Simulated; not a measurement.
Level of theory: DFT PBE, scalar-relativistic, plane waves, PAW. All cells share a 420 eV cutoff and Γ-centred k meshes spaced at most about 0.3 Å⁻¹ (about 0.25 or finer for metals, 2π included). No spin polarisation.

Temperature and zero-point effects are left out.

**Question.** Order these relaxed structures of Ba₃InBP₂ by energy, lowest first, with the energy over the lowest of them.
1.

```cif
data_structure
_symmetry_space_group_name_H-M 'R32:H'
_symmetry_Int_Tables_number 155
_cell_length_a 8.4052
_cell_length_b 8.4052
_cell_length_c 12.5779
_cell_angle_alpha 90.000
_cell_angle_beta 90.000
_cell_angle_gamma 120.000
_cell_volume 769.55
loop_
_atom_site_label
_atom_site_type_symbol
_atom_site_symmetry_multiplicity
_atom_site_Wyckoff_symbol
_atom_site_fract_x
_atom_site_fract_y
_atom_site_fract_z
_atom_site_occupancy
Ba1 Ba 9 e 0.97569 0.66667 0.16667 1
In1 In 3 a 0.00000 0.00000 0.00000 1
B1 B 3 b 0.33333 0.66667 0.16667 1
P1 P 6 c 0.33333 0.66667 0.30823 1
```

2.

```cif
data_structure
_symmetry_space_group_name_H-M 'P6/mmm'
_symmetry_Int_Tables_number 191
_cell_length_a 8.4698
_cell_length_b 8.4698
_cell_length_c 4.1830
_cell_angle_alpha 90.000
_cell_angle_beta 90.000
_cell_angle_gamma 120.000
_cell_volume 259.88
loop_
_atom_site_label
_atom_site_type_symbol
_atom_site_symmetry_multiplicity
_atom_site_Wyckoff_symbol
_atom_site_fract_x
_atom_site_fract_y
_atom_site_fract_z
_atom_site_occupancy
Ba1 Ba 3 f 0.50000 0.00000 0.00000 1
In1 In 1 a 0.00000 0.00000 0.00000 1
B1 B 1 b 0.00000 0.00000 0.50000 1
P1 P 2 d 0.33333 0.66667 0.50000 1
```

3.

```cif
data_structure
_symmetry_space_group_name_H-M 'R-3m:H'
_symmetry_Int_Tables_number 166
_cell_length_a 8.9847
_cell_length_b 8.9847
_cell_length_c 11.9801
_cell_angle_alpha 90.000
_cell_angle_beta 90.000
_cell_angle_gamma 120.000
_cell_volume 837.54
loop_
_atom_site_label
_atom_site_type_symbol
_atom_site_symmetry_multiplicity
_atom_site_Wyckoff_symbol
_atom_site_fract_x
_atom_site_fract_y
_atom_site_fract_z
_atom_site_occupancy
Ba1 Ba 9 d 0.16667 0.33333 0.83333 1
In1 In 3 a 0.00000 0.00000 0.00000 1
B1 B 3 b 0.33333 0.66667 0.16667 1
P1 P 6 c 0.33333 0.66667 0.01655 1
```

**Answer.** 1 (0 meV/atom), 3 (197 meV/atom), 2 (276 meV/atom). Forms: cell 1 R32; cell 3 R-3m; cell 2 P6/mmm. Counting B, Ba or In atoms around P (for each partner element, those within 1.25 times its shortest distance or 1.15 times the sum of covalent radii, where it is the nearest in units of that sum or under 1.3; a plus sign parts groups by distance over the sum of covalent radii): cell 1 has P 1+6; cell 3 has P 4; cell 2 has P 6. All come from invented guesses.

Cells relaxed within their symmetry can be saddle points. Some candidate types were left out of the draw beforehand, so a known form may be missing.
